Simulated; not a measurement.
## Notes on Al$_{2}$Os

```
CELL_PARAMETERS angstrom
0.00000 2.90551 2.90551
2.90551 0.00000 2.90551
2.90551 2.90551 0.00000
ATOMIC_POSITIONS crystal
Os 0.00000 0.00000 0.00000
Al 0.25000 0.25000 0.25000
Al 0.75000 0.75000 0.75000
```

Single point with PBE, no spin polarisation. Cutoff 420 eV, PAW datasets, 10×10×10 Γ-centred k mesh, fermi-dirac filling (width 0.0134 eV).

Electronic structure: It is a metal, with about 0.97 states/eV a cell as the mean within 0.25 eV of the Fermi level, mostly Os d (49 %) and Al p (34 %).
Stress: The pressure is 6.7 GPa (compression positive), so with the atoms held at these fractions the cell would first expand.
Formation energy: -0.16 eV an atom against the elements' usual phases (free molecules for gases, crystals otherwise, with no correction for O₂ or N₂), so it is bound against them; other compounds may still compete. Relaxing would lower it.
Charges: Bader charges in e: Al +1.87, Os -3.74. In the mean Al gives up most and Os takes most.

Origin: a known structure type with other elements, at an estimated volume, so it need not be a known compound.

Timing: the run behind this (3 atoms in its input) took 28 s of wall time on one thread (processor not recorded). The program was a development build.
